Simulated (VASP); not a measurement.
# CaSe in VASP: a series of runs

The runs below take CaSe through relaxation of the atoms, with PBE+D3(BJ).

All numbers are computed with VASP 6.6.1; they aren't measurements. Logs are shortened: lines on timing, memory, paths and dates and some standing lists are left out, and cuts for length are marked.

## (1) The structure

The cell holds a slab with vacuum, 12 atoms: a = 4.156 Å, b = 4.156 Å, c = 28.693 Å, α = 90.00°, β = 90.00°, γ = 90.00°.

The cell was built by a generator and needn't be a form met in nature.

## (2) Relaxation of the atoms, PBE+D3(BJ)

INCAR

```
SYSTEM = CaSe
PREC = Accurate
ENCUT = 520
EDIFF = 1E-6
ISMEAR = 0
SIGMA = 0.03
LREAL = .False.
LASPH = .True.
NELM = 120
ALGO = Normal
ISIF = 2
LWAVE = .False.
LCHARG = .False.
LDIPOL = .True.
IDIPOL = 3
DIPOL = 0.5 0.5 0.500
GGA = PE
IVDW = 12
IBRION = 2
NSW = 90
EDIFFG = -0.01
KPAR = 4
```

KPOINTS

```
regular mesh
0
Gamma
  6 6 1
  0 0 0
```

POSCAR

```
CaSe
1.0
    4.1557372200      0.0000000000      0.0000000000
    0.0000000000      4.1557372200      0.0000000000
    0.0000000000      0.0000000000     28.6927500000
Ca Se
6 6
Direct
    0.0000000000      0.0000000000      0.2439640700
    0.5000000000      0.5000000000      0.3463784400
    1.0000000000      1.0000000000      0.4487928100
    0.5000000000      0.5000000000      0.5512071900
    1.0000000000      1.0000000000      0.6536215600
    0.5000000000      0.5000000000      0.7560359300
    0.5000000000      0.5000000000      0.2439640700
    0.0000000000      1.0000000000      0.3463784400
    0.5000000000      0.5000000000      0.4487928100
    0.0000000000      1.0000000000      0.5512071900
    0.5000000000      0.5000000000      0.6536215600
    0.0000000000      1.0000000000      0.7560359300
```

Potentials or basis: VASP PAW PBE potentials, release 64 (Ca_sv, Se).

On the command line:

```
$ cat potpaw_PBE.64/Ca_sv/POTCAR potpaw_PBE.64/Se/POTCAR > POTCAR
$ mpirun -np 4 vasp_std > vasp.out
```

OUTCAR:

```text
SYSTEM = CaSe
   PREC = Accurate
   ENCUT = 520
   EDIFF = 1E-6
   ISMEAR = 0
   LREAL = .False.
   LASPH = .True.
   NELM = 120
   ISIF = 2
   GGA = PE
   IVDW = 12
   IBRION = 2
   NSW = 90
   EDIFFG = -0.01
 IVDW          = 12

 ion  position               nearest neighbor table
   1  0.000  0.000  0.244-   8 2.94   7 2.94   7 2.94   7 2.94   7 2.94
   2  0.500  0.500  0.346-   9 2.94   7 2.94   8 2.94   8 2.94   8 2.94   8 2.94
   3  0.000  0.000  0.449-   8 2.94   9 2.94   9 2.94   9 2.94   9 2.94  10 2.94
   4  0.500  0.500  0.551-  11 2.94  10 2.94  10 2.94  10 2.94  10 2.94   9 2.94
   5  0.000  0.000  0.654-  10 2.94  12 2.94  11 2.94  11 2.94  11 2.94  11 2.94
   6  0.500  0.500  0.756-  11 2.94  12 2.94  12 2.94  12 2.94  12 2.94
   7  0.500  0.500  0.244-   2 2.94   1 2.94   1 2.94   1 2.94   1 2.94
   8  0.000  0.000  0.346-   3 2.94   1 2.94   2 2.94   2 2.94   2 2.94   2 2.94
   9  0.500  0.500  0.449-   2 2.94   3 2.94   3 2.94   3 2.94   3 2.94   4 2.94
  10  0.000  0.000  0.551-   5 2.94   4 2.94   4 2.94   4 2.94   4 2.94   3 2.94
  11  0.500  0.500  0.654-   4 2.94   6 2.94   5 2.94   5 2.94   5 2.94   5 2.94
  12  0.000  0.000  0.756-   5 2.94   6 2.94   6 2.94   6 2.94   6 2.94

  LATTYP: Found a simple tetragonal cell.
 ALAT       =     4.1557372200
 C/A-ratio  =     6.9043706281

  Lattice vectors:

 A1 = (   4.1557372200,   0.0000000000,   0.0000000000)
 A2 = (   0.0000000000,   4.1557372200,   0.0000000000)
 A3 = (   0.0000000000,   0.0000000000,  28.6927500000)

Analysis of symmetry for initial positions (statically):
=====================================================================
 Subroutine PRICEL returns:
 Original cell was already a primitive cell.

 Routine SETGRP: Setting up the symmetry group for a
 simple tetragonal supercell.

 Subroutine GETGRP returns: Found 16 space group operations
 (whereof  8 operations were pure point group operations)
 out of a pool of 16 trial point group operations.

The static configuration has the point symmetry C_4v.
 The point group associated with its full space group is D_4h.

Analysis of symmetry for dynamics (positions and initial velocities):
=====================================================================
 Subroutine PRICEL returns:
 Original cell was already a primitive cell.

 Routine SETGRP: Setting up the symmetry group for a
 simple tetragonal supercell.

 Subroutine GETGRP returns: Found 16 space group operations
 (whereof  8 operations were pure point group operations)
 out of a pool of 16 trial point group operations.

The dynamic configuration has the point symmetry C_4v.
[... 109 lines left out ...]
   IBRION =      2    ionic relax: 0-MD 1-quasi-New 2-CG
   NFREE  =      1    steps in history (QN), initial steepest desc. (CG)
   ISIF   =      2    stress and relaxation
   ISYM   =      2    0-nonsym 1-usesym 2-fastsym
   POTIM  = 0.5000    time-step for ionic-motion
   TEBEG  =    0.0;   TEEND  =   0.0 temperature during run
   PSTRESS=    0.0 pullay stress
   NELECT =      96.0000    total number of electrons
   NUPDOWN=      -1.0000    fix difference up-down
   EMIN   =  10.00;   EMAX   =-10.00  energy-range for DOS
   EFERMI =   0.00;   METHOD = LEGACY
   ISMEAR =     0;   SIGMA  =   0.03  broadening in eV -4-tet -1-fermi 0-gaus
   EFERMI_NEDOS =   21; number of points for ismear=-14 and -15
   IALGO  =     38    algorithm
   IMIX   =      4    mixing-type and parameters
     AMIX     =   0.40;   BMIX     =  1.00
     AMIX_MAG =   1.60;   BMIX_MAG =  1.00
  volume/ion in A,a.u.               =      41.29       278.67
  Fermi-wavevector in a.u.,A,eV,Ry     =   0.947274  1.790089 12.208899  0.897329
  Thomas-Fermi vector in A             =   2.075352
   LORBIT       =      0    0 simple, 1 ext, 2 COOP (PROOUT), +10 PAW based schemes
   GGA     = PE    functional components
   LHFCALC =     F    Hartree Fock is set to
   AEXX    =    0.0000 exact exchange contribution
   IVDW    =    12    specifies the selected vdW correction
   LEPSILON=     F    determine dielectric tensor
   LRPA    =     F    only Hartree local field effects (RPA)
 conjugate gradient relaxation of ions
 non-spin polarized calculation
 Gauss-broadening in eV      SIGMA  =   0.03
  energy-cutoff  :      520.00
  volume of cell :      495.53
 maximum number of plane-waves:     13388
 NGX is ok and might be reduce to    32
   NGX = 15   NGY = 15   NGZ =107

--------------------------------------- Ionic step        1  -------------------------------------------

 number of electron      96.0000029 magnetization

 Free energy of the ion-electron system (eV)
  ---------------------------------------------------
  ext. energy  EPLUGINS =         0.00000000
  ---------------------------------------------------
  free energy    TOTEN  =       -56.02849893 eV

  energy without entropy =      -56.02849893  energy(sigma->0) =      -56.02849893

------------------------ aborting loop because EDIFF is reached ----------------------------------------

 Edisp (eV)   -3.75897

 E8    (eV) :    -1.7581
[... 341 lines left out ...]
--------------------------------------- Ionic step        8  -------------------------------------------

 number of electron      96.0000025 magnetization

 dipolmoment           0.000000      0.000000      0.000000 electrons x Angstroem

 Free energy of the ion-electron system (eV)
  ---------------------------------------------------
  ext. energy  EPLUGINS =         0.00000000
  ---------------------------------------------------
  free energy    TOTEN  =       -56.08128340 eV

  energy without entropy =      -56.08128340  energy(sigma->0) =      -56.08128340

 E-fermi :   0.0062     XC(G=0):  -6.1209

 val. band max:       -0.2560495164   @ k =   0.0000   0.0000   0.0000
 cond. band min:       1.8135685785   @ k =   0.0000   0.0000   0.0000
 fundamental gap:      2.0696180949
 Fermi energy:         0.0061613533

 k-point     1 :       0.0000    0.0000    0.0000
  band No.  band energies     occupation
      1     -40.1772      2.00000
      2     -40.1772      2.00000
      3     -39.9145      2.00000
      4     -39.9095      2.00000
      5     -39.8976      2.00000
      6     -39.8975      2.00000
[... 589 lines left out ...]
     56       4.5310      0.00000
     57       4.6041      0.00000

------------------------ aborting loop because EDIFF is reached ----------------------------------------

 vacuum level on the upper side and lower side of the slab       (xc-potential included)        -0.015        -0.015

 Edisp (eV)   -3.75684

 E8    (eV) :    -1.7572

  FORCE on cell =-STRESS in cart. coord.  units (eV):
  Direction    XX          YY          ZZ          XY          YZ          ZX
  --------------------------------------------------------------------------------------
  -------------------------------------------------------------------------------------
  Total      -1.62199    -1.62199    -0.07247     0.00000     0.00000    -0.00000
  in kB      -5.24433    -5.24433    -0.23433     0.00000     0.00000    -0.00000
  external pressure =       -3.57 kB  Pullay stress =        0.00 kB
[... 27 lines left out ...]
  FREE ENERGIE OF THE ION-ELECTRON SYSTEM (eV)
  ---------------------------------------------------
  free  energy   TOTEN  =       -59.8381263213 eV

  energy  without entropy=      -59.8381263213  energy(sigma->0) =      -59.83812632

 reached required accuracy - stopping structural energy minimisation

 vacuum level on the upper side and lower side of the slab         4.490         4.490
```

It took 16 min on 4 MPI ranks of Intel Xeon Platinum 8259CL at 2.50GHz (Skylake/Cascade Lake), shared host; peak memory 0.69 GiB.

Results:

- Free energy: -59.8381 eV
- Energy gained by relaxing: 4.2 meV/atom
- Ionic steps: 8
- Largest force after relaxing: 0.006 eV/Å
- Band gap on the k mesh: 2.07 eV, direct
- Dispersion energy per atom: -0.313 eV

Forces on the atoms (eV/Å):
```
Ca   0.000  0.000  0.006
Ca   0.000  0.000 -0.002
Ca   0.000  0.000  0.004
Ca   0.000  0.000 -0.004
Ca   0.000  0.000  0.002
Ca   0.000  0.000 -0.006
Se   0.000  0.000 -0.004
Se   0.000  0.000 -0.006
Se   0.000  0.000  0.004
Se   0.000  0.000 -0.004
Se   0.000  0.000  0.006
Se   0.000  0.000  0.004
```

The path:
```
step  energy change (eV)  largest force (eV/Å)  pressure (GPa)
   1              0.0000                0.3802           -0.38
   2             -0.0215                0.2720           -0.38
   3             -0.0417                0.1803           -0.35
   4             -0.0475                0.0893           -0.35
   5             -0.0493                0.0572           -0.36
   6             -0.0502                0.0372           -0.36
   7             -0.0506                0.0141           -0.36
   8             -0.0507                0.0060           -0.36
```

Final structure:
```
Ca Se
1.0
     4.15574    0.00000    0.00000
     0.00000    4.15574    0.00000
     0.00000    0.00000   28.69275
Ca Se
6 6
Direct
  0.00000 0.00000 0.24653
  0.50000 0.50000 0.34543
  0.00000 0.00000 0.44914
  0.50000 0.50000 0.55086
  0.00000 0.00000 0.65457
  0.50000 0.50000 0.75347
  0.50000 0.50000 0.24163
  0.00000 0.00000 0.34696
  0.50000 0.50000 0.44844
  0.00000 0.00000 0.55156
  0.50000 0.50000 0.65304
  0.00000 0.00000 0.75837
```

Expect the measured gap to be larger: semilocal functionals such as PBE lack the derivative discontinuity.

## (3) Relaxation of the atoms, PBE+D3(BJ)

INCAR

```
ALGO = Normal
DIPOL = 0.5 0.5 0.500
EDIFF = 1E-6
EDIFFG = -0.01
ENCUT = 520
GGA = PE
IBRION = 2
IDIPOL = 3
ISIF = 2
ISMEAR = 0
IVDW = 12
KPAR = 4
LASPH = True
LCHARG = False
LDIPOL = True
LREAL = False
LWAVE = False
NELM = 120
NSW = 90
PREC = Accurate
SIGMA = 0.03
```

KPOINTS

```
k-points
0
Gamma
  6 6 1
```

POSCAR is that of step 2.

Potentials or basis: VASP PAW PBE potentials, release 64 (Ca_sv, Se).

On the command line:

```
$ cat potpaw_PBE.64/Ca_sv/POTCAR potpaw_PBE.64/Se/POTCAR > POTCAR
$ mpirun -np 4 vasp_std > vasp.out
```

Wall time 8.8 min (4 MPI ranks of AMD EPYC 9R45 (Zen 5), shared host); peak memory 0.67 GiB.

The run converged. Its results:

* Free energy: -59.8381 eV
* Energy gained by relaxing: 4.2 meV/atom
* Ionic steps: 8
* Largest force after relaxing: 0.006 eV/Å
* Band gap on the k mesh: 2.07 eV, direct
* Dispersion energy per atom: -0.313 eV

Forces on the atoms (eV/Å):
```
Ca   0.000  0.000  0.006
Ca   0.000  0.000 -0.002
Ca   0.000  0.000  0.004
Ca   0.000  0.000 -0.004
Ca   0.000  0.000  0.002
Ca   0.000  0.000 -0.006
Se   0.000  0.000 -0.004
Se   0.000  0.000 -0.006
Se   0.000  0.000  0.004
Se   0.000  0.000 -0.004
Se   0.000  0.000  0.006
Se   0.000  0.000  0.004
```

Step by step:
| step | energy change (eV) | largest force (eV/Å) | pressure (GPa) |
| --- | --- | --- | --- |
| 1 | 0.0000 | 0.3802 | -0.38 |
| 2 | -0.0215 | 0.2720 | -0.38 |
| 3 | -0.0417 | 0.1803 | -0.35 |
| 4 | -0.0475 | 0.0893 | -0.35 |
| 5 | -0.0493 | 0.0572 | -0.36 |
| 6 | -0.0502 | 0.0372 | -0.36 |
| 7 | -0.0506 | 0.0141 | -0.36 |
| 8 | -0.0507 | 0.0060 | -0.36 |

Final structure:
```yaml
crystal:
  lattice:
    - [4.15574, 0.00000, 0.00000]
    - [0.00000, 4.15574, 0.00000]
    - [0.00000, 0.00000, 28.69275]
  atoms:
    - { symbol: Ca, position: [0.00000, 0.00000, 0.24653] }
    - { symbol: Ca, position: [0.50000, 0.50000, 0.34543] }
    - { symbol: Ca, position: [0.00000, 0.00000, 0.44914] }
    - { symbol: Ca, position: [0.50000, 0.50000, 0.55086] }
    - { symbol: Ca, position: [0.00000, 0.00000, 0.65457] }
    - { symbol: Ca, position: [0.50000, 0.50000, 0.75347] }
    - { symbol: Se, position: [0.50000, 0.50000, 0.24163] }
    - { symbol: Se, position: [0.00000, 0.00000, 0.34696] }
    - { symbol: Se, position: [0.50000, 0.50000, 0.44844] }
    - { symbol: Se, position: [0.00000, 0.00000, 0.55156] }
    - { symbol: Se, position: [0.50000, 0.50000, 0.65304] }
    - { symbol: Se, position: [0.00000, 0.00000, 0.75837] }
```

Levels at points of the mesh, in eV from the valence-band top:
| k point | band 45 | band 46 | band 47 | band 48 | band 49 | band 50 | band 51 | band 52 |
| --- | --- | --- | --- | --- | --- | --- | --- | --- |
| (0.00, 0.00, 0.00) | -0.10 | -0.10 | 0.00 | 0.00 | 2.07 | 2.25 | 2.55 | 2.96 |
| (0.50, 0.00, 0.00) | -0.94 | -0.94 | -0.90 | -0.90 | 4.01 | 4.01 | 4.53 | 4.53 |
| (0.50, 0.50, 0.00) | -1.05 | -1.05 | -0.55 | -0.55 | 2.22 | 2.22 | 2.81 | 2.81 |

A hybrid or GW would open this gap; PBE tends to underestimate it.
